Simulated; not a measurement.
Level of theory: DFT PBE, scalar-relativistic, plane waves, PAW. All cells share a 420 eV cutoff and Γ-centred k meshes spaced at most about 0.3 Å⁻¹ (about 0.25 or finer for metals, 2π included). No spin polarisation in the final relaxations.

All energies are static (0 K, no zero-point motion). All come from trial cells, and lower structures may exist.

Task: Which of these relaxed structures of SiGe₃Ru is the lowest in energy?
A.

```
CELL_PARAMETERS angstrom
3.43397 0.00000 0.00000
0.00000 3.43397 0.00000
0.00000 0.00000 7.69953
ATOMIC_POSITIONS crystal
Si 0.00000 0.00000 0.50000
Ge 0.50000 0.50000 0.32564
Ge 0.50000 0.50000 0.67436
Ge 0.00000 0.00000 0.00000
Ru 0.50000 0.50000 0.00000
```

B.

```
CELL_PARAMETERS angstrom
5.87378 0.00000 0.00000
-2.93689 5.08684 0.00000
0.00000 0.00000 5.86135
ATOMIC_POSITIONS crystal
Si 0.00000 0.00000 0.50000
Si 0.00000 0.00000 0.00000
Ge 0.36985 0.95657 0.75000
Ge 0.58672 0.63015 0.75000
Ge 0.04343 0.41328 0.75000
Ge 0.04343 0.63015 0.25000
Ge 0.36985 0.41328 0.25000
Ge 0.58672 0.95657 0.25000
Ru 0.66667 0.33333 0.00000
Ru 0.66667 0.33333 0.50000
```

C.

```
CELL_PARAMETERS angstrom
3.98009 0.00000 0.00000
-1.99004 3.44686 0.00000
0.00000 0.00000 7.76959
ATOMIC_POSITIONS crystal
Si 0.66667 0.33333 0.00000
Ge 0.33333 0.66667 0.18240
Ge 0.33333 0.66667 0.81760
Ge 0.66667 0.33333 0.50000
Ru 0.33333 0.66667 0.50000
```

D.

```
CELL_PARAMETERS angstrom
3.92073 0.00000 0.00000
0.00000 3.92073 0.00000
0.00000 0.00000 6.60953
ATOMIC_POSITIONS crystal
Si 0.00000 0.00000 0.16431
Ge 0.00000 0.50000 0.45218
Ge 0.50000 0.00000 0.45218
Ge 0.50000 0.50000 0.03616
Ru 0.50000 0.50000 0.66777
```

Result: B. It has space group P-6c2 (No. 188); the next, A, with space group P4/mmm (No. 123), lies 45 meV/atom higher. Counting Ge or Si atoms around Ru (for each partner element, those within 1.25 times its shortest distance or 1.15 times the sum of covalent radii, where it is the nearest in units of that sum or under 1.3), the lowest and the next both have Ru 6. Even the lowest lies +0.18 eV/atom against the elements.

Cells relaxed within their symmetry can be saddle points. Some types were kept out of the candidates beforehand, so the set may lack a known form.

Timing: 4 of the runs behind this (PBE cell relaxation; inputs of 5 to 10 atoms) took 3.2 to 18 min of wall time each, on one thread of Intel Xeon at 2.5 GHz (Skylake/Cascade Lake). Launch command: `dft run input.yaml --threads 1 --pin off --max-ram 2560MiB --backend cpu --events-out ev --progress --plain --runs-dir out`. The hosts were shared, so the times are rough. The program was a development build.
